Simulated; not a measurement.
## A trial form of Hf3O

Method: DFT PBE, scalar-relativistic, plane waves, PAW. Cutoff 420 eV, Gaussian smearing, Γ-centred meshes. Cell and atoms relax first on a coarse mesh, the cell is then made exact in the group found at 0.06 to 0.08 Å, and last on a converged mesh; the steps can't lower the symmetry of their start. No spin polarisation.

The guess for Hf3O was proposed by analogy with related compounds (P6_322, No. 182). Its size is a guess.

```cif
data_structure
_symmetry_space_group_name_H-M 'P 1'
_symmetry_Int_Tables_number 1
_cell_length_a 5.5000
_cell_length_b 5.5000
_cell_length_c 5.0000
_cell_angle_alpha 90.000
_cell_angle_beta 90.000
_cell_angle_gamma 120.000
_cell_volume 130.99
loop_
_atom_site_label
_atom_site_type_symbol
_atom_site_fract_x
_atom_site_fract_y
_atom_site_fract_z
_atom_site_occupancy
Hf1 Hf 0.66670 0.66670 0.00000 1
Hf2 Hf 0.00000 0.66670 0.50000 1
Hf3 Hf 0.66670 0.00000 0.50000 1
Hf4 Hf 0.00000 0.33330 0.00000 1
Hf5 Hf 0.33330 0.33330 0.50000 1
Hf6 Hf 0.33330 0.00000 0.00000 1
O1 O 0.33333 0.66667 0.25000 1
O2 O 0.66667 0.33333 0.75000 1
```

Formation energies are uncorrected and refer to the elements' standard structures at the same level (O₂ as a molecule).

Question: Which structure results?

Answer: The symmetry stays P6_322 (No. 182). The volume per atom grows by 6.3 %, from 16.4 to 17.4 Å³. The shortest distance goes from 2.22 Å (Hf–O) to 2.26 Å (Hf–O). Conventional cell: a = 5.594 Å, c = 5.137 Å. Hf has 2 O at 2.26 Å and 12 Hf at 3.16–3.25 Å; around O lie 6 Hf at 2.26 Å.

Space group P6_322 (No. 182). a = 5.594 Å, b = 5.594 Å, c = 5.137 Å, α = 90.00°, β = 90.00°, γ = 120.00°
| atom | site | symmetry | x | y | z |
| --- | --- | --- | --- | --- | --- |
| Hf | 6g | .2. | 0.6643 | 0.6643 | 0.0000 |
| O | 2c | 3.2 | 0.3333 | 0.6667 | 0.2500 |

Question: How does it come out in energy, and is it a metal?

Answer:

| Item | Value |
| --- | --- |
| Formation energy | −1.32 eV/atom |
| Gap on the 6×6×6 mesh of the 8-atom cell | 0 eV (a metal) |

Whether it is stable depends on the other phases of the system, which aren't compared here.

The last run used Gaussian smearing of 0.10 eV. Spin–orbit coupling, which can matter for Hf, is left out. A structure relaxed within its symmetry needn't be a true minimum.

Of two of the runs behind this (PBE cell relaxation; inputs of 8 atoms), the shorter took 72 s of wall time and the longer 4.9 min, on one thread of Arm Neoverse V2. Launch command: `dft run input.yaml --threads 1 --pin off --max-ram 2560MiB --backend cpu --events-out ev --progress --plain --runs-dir out`. The hosts were shared with other jobs. The program was a development build.
